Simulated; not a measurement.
The system is ZrAs.

```
Zr As
1.0
     3.10380    0.00000    0.00000
    -1.55190    2.68797    0.00000
     0.00000    0.00000    5.40108
Zr As
1 1
Cartesian
  0.0000 0.0000 0.0000
  0.0000 0.0000 2.7005
```

The cell was built by a generator and needn't be a form met in nature.

Program: an electronic-structure code. Alike in all runs: potentials or basis built-in PAW; cell as given; cutoff (eV) 420; smearing fermi-dirac 0.05 eV; the mesh is coarse, so values aren't converged.

Task: Order these runs on this cell by their pressure, lowest first.
A. level PBE0; spin SOC, no magnetisation; k mesh 4 × 4 × 2
B. level B3LYP; spin off; k mesh 5 × 5 × 3
C. level HSE03; spin off; k mesh 5 × 5 × 3; points for each segment of the path 4
D. level HF; spin off; k mesh 5 × 5 × 3

Result: A (-1.2 GPa), C (1.2 GPa), B (5.6 GPa), D (10.1 GPa).

Caveats: all runs use coarse meshes; the PAW data sets come from PBE, with cores solved anew for the run's functional, which leaves a small shift of forces and pressure; the thresholds are loose for stress.

Run times: 4 timed runs behind this (inputs of 2 atoms) took 27 to 50 s of wall time each, on 2 threads of AMD EPYC 7R13 (Zen 3) or Arm Neoverse N1, plus one NVIDIA H100 GPU for 3 of the runs. The hosts were shared, and the program was a development build.
